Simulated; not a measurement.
Self-consistent states of GdBr₃ (AlCl3-type structure)

Computed with an electronic-structure code (plane waves, PAW): LDA+U, U_eff = 5.0 eV (Dudarev form) on Gd f, fully localised double counting, scalar-relativistic datasets, 420 eV, PAW set soft_2 (made for PBE), 4×4×3 mesh, Gaussian smearing of 0.05 eV.

```yaml
crystal:
  lattice:
    - [3.48544, -6.03144, 0.00000]
    - [3.48544, 6.03144, 0.00000]
    - [-2.26940, 0.00000, 6.88217]
  atoms:
    - { symbol: Gd, position: [0.83380, 0.16620, 0.00000] }
    - { symbol: Gd, position: [0.16620, 0.83380, 0.00000] }
    - { symbol: Br, position: [0.21470, 0.21470, 0.22630] }
    - { symbol: Br, position: [0.78530, 0.78530, 0.77370] }
    - { symbol: Br, position: [0.93049, 0.57311, 0.22480] }
    - { symbol: Br, position: [0.42689, 0.06951, 0.77520] }
    - { symbol: Br, position: [0.06951, 0.42689, 0.77520] }
    - { symbol: Br, position: [0.57311, 0.93049, 0.22480] }
```

The structure type is one reported for this compound, at the reported volume.

Cell and atoms stay fixed, and the cell was started in 7 ways, without spin–orbit coupling. The starts were built for 7 f electrons on Gd, a formal count that the converged states needn't keep. Starting moments of the plain starts: Gd1 7.00; Gd2 7.00 μB (atoms counted from 1).

Energies count from the lowest free state found; constrained states (a lock kept on the moments, or spin off) can lie above or below free ones. A natural orbital (eigenvector of a shell's occupation matrix) is counted as filled above 0.75 (0.9 in a metal) and as partly filled from 0.35 up to that; ↑ and ↓ are the spin channels.

```csv
state,reached from,ΔE (meV/atom),gap (eV),P (GPa),cell spin moment (μB),site spin moments (μB),shell filling,Hubbard energy (eV/cell),flags
1,"natural orbitals of the symmetric run, filled by rank; from atoms, default search; typed shells with each spin channel wholly full or empty (7+0 electrons), held for 12 iterations; 4 more",0.0,3.66,2.2,14.00,Gd 6.95,"Gd 7↑ 0↓, 7.05 e",0.29,–
```

The lowest free state (state 1) has a gap of 3.66 eV and a whole-number cell moment of 14 μB, as a collinear insulator must have. Its natural occupations are Gd1 spin up: 1.00 1.00 1.00 1.00 1.00 1.00 1.00; Gd1 spin down: 0.00 0.00 0.00 0.00 0.01 0.01 0.02; Gd2 spin up: 1.00 1.00 1.00 1.00 1.00 1.00 1.00; Gd2 spin down: 0.00 0.00 0.00 0.00 0.01 0.01 0.02.

All 7 free starts end within 3 meV/atom of the lowest, so here the result hardly hangs on the start.

No start opposed the Gd moments among themselves, so such orders weren't tried.

In the lowest free state the fixed cell carries a pressure of 2.2 GPa and forces up to 0.63 eV/Å; relaxing would change energies and could change the order of close states.

The lowest state found needn't be the ground state of this level of theory. Spin–orbit coupling is left out. The value of U was drawn from a range and not derived for this compound; another value can change gaps, moments and the order of states. Gaps are Kohn–Sham gaps over the k-mesh alone and may be smaller between its points.

Run times: 11 timed runs behind this (inputs of 8 atoms) took 9.4 to 32 s of wall time each (median 14 s), on 8 threads of Arm Neoverse V2. Launch command: `dft run input.yaml --threads 8 --pin off --max-ram 12288MiB --backend cpu --events-out ev --progress --plain --runs-dir out`. The hosts were shared, so the times are rough. The program was a development build.
